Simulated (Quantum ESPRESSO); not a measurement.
Crystal: TiP.

```xyz
2
Lattice="0.0000 2.7753 2.7753 2.7753 0.0000 2.7753 2.7753 2.7753 0.0000" Properties=species:S:1:pos:R:3 pbc="T T T"
Ti    2.7753    2.7753    2.7753
P     1.3877    1.3877    1.3877
```

The cell was built by a generator and needn't be a form met in nature.

```yaml
Program: Quantum ESPRESSO 7.5
Task: single point
Functional: PBE
Potentials_or_basis: SSSP 1.3 efficiency PBE
Cutoff: 748 eV
Density_cutoff: 5987 eV
k_mesh: 8 × 8 × 8
Occupations: fermi-dirac, width 0.05 eV
Spin: no spin polarisation
```

On this cell: pressure 0.0 GPa; largest force zero by symmetry; band gap on the k mesh none (metal or under the smearing width).

The same run follows on a disturbed copy (atoms moved at random, drawn with an rms of 0.05 Å):

```
Ti P
1.0
     0.00000    2.77530    2.77530
     2.77530    0.00000    2.77530
     2.77530    2.77530    0.00000
Ti P
1 1
Direct
  0.50765 0.51375 0.49356
  0.24512 0.24574 0.26467
```

Task: What does the disturbed cell give?

Result: The energy (extrapolated to zero smearing) moves by +17.4 meV/atom; pressure 0.4 GPa; largest force 0.805 eV/Å; band gap on the k mesh none (metal or under the smearing width).

Forces on the atoms (eV/Å):
```
Ti   0.029  0.203 -0.779
P   -0.029 -0.203  0.779
```

Stress tensor (GPa, compression positive):
```
 0.51 -3.67  0.99
-3.67  0.48  0.25
 0.99  0.25  0.08
```

Cost: of two timed runs behind this (PBE single point; inputs of 2 atoms), the shorter took 38 s of wall time and the longer 2.7 min, on one thread of AMD EPYC (Zen 3). Launch command of the longer: `OMP_NUM_THREADS=1 pw.x -in pw.in > pw.out`. The hosts were shared with other jobs, which can slow a run.
